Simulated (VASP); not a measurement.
# From an unnamed-code input to VASP: CsCl (strained rocksalt)

Unnamed-code input

```yaml
crystal:
  lattice:
    - [0.0284157398, 3.513194061, 3.513194061]
    - [3.513194061, 0.0284157398, 3.513194061]
    - [3.513194061, 3.513194061, 0.0284157398]
  atoms:
    - { symbol: Cs, position: [0.0, 0.0, 0.0] }
    - { symbol: Cl, position: [0.5, 0.5, 0.5] }
kpoints:
  mp_grid: { grid: [6, 6, 6] }
  band_path:
    path:
      - [0.0, 0.0, 0.0]
      - [0.5, 0.0, 0.5]
      - [0.625, 0.25, 0.625]
      - [0.375, 0.375, 0.75]
      - [0.5, 0.5, 0.5]
      - [0.5, 0.25, 0.75]
      - [0.0, 0.5, 0.5]
    npoints: 1
hamiltonian:
  xc: pbe
scf:
  occupations: { method: fermi_dirac, width: 0.02 }
  n_extra_bands: 4
output:
  forces: true
  stress: true
  eigenvalues: true
```

Q: Write VASP inputs for this cell and level of theory.

A: 

INCAR

```
NBANDS = 15
LCHARG = .FALSE.
IBRION = -1
LREAL = .FALSE.
SIGMA = 0.02
LASPH = .TRUE.
LWAVE = .FALSE.
NSW = 0
ISMEAR = -1
PREC = Accurate
ISIF = 2
EDIFF = 1E-7
GGA = PE
NELM = 120
ENCUT = 520
```

KPOINTS

```
KPOINTS created by Atomic Simulation Environment
0
Gamma
6 6 6
0 0 0
```

KPOINTS_OPT

```
special points
7
Reciprocal
0.0000000000 0.0000000000 0.0000000000 1
0.5000000000 0.0000000000 0.5000000000 1
0.6250000000 0.2500000000 0.6250000000 1
0.3750000000 0.3750000000 0.7500000000 1
0.5000000000 0.5000000000 0.5000000000 1
0.5000000000 0.2500000000 0.7500000000 1
0.0000000000 0.5000000000 0.5000000000 1
```

POSCAR

```
Cs Cl
 1.0000000000000000
     0.0284157398000000    3.5131940610000001    3.5131940610000001
     3.5131940610000001    0.0284157398000000    3.5131940610000001
     3.5131940610000001    3.5131940610000001    0.0284157398000000
 Cs  Cl
   1   1
Cartesian
  0.0000000000000000  0.0000000000000000  0.0000000000000000
  3.5274019309000018  3.5274019309000018  3.5274019309000018
```

VASP ran with the recommended PBE PAW datasets (16 valence electrons in the cell). Other inputs would serve too.

```json
{"": "gap between bands v and c", "unnamed code": "4.93 eV", "VASP": "4.92 eV"}
{"": "least direct gap", "unnamed code": "4.95 eV", "VASP": "4.94 eV"}
{"": "pressure", "unnamed code": "0.4 GPa", "VASP": "0.5 GPa"}
```

Each program uses its own PAW datasets. VASP's cell holds 16 valence electrons and the unnamed code's 16. The unnamed code's stress includes a Pulay correction; VASP's doesn't.

Timing: the PBE single point behind this (2 atoms in its input) needed 90 s on one MPI rank of Intel Xeon Platinum 8488C. Launch command: `mpirun -np 1 vasp_std`. The host was shared, so the time is rough.
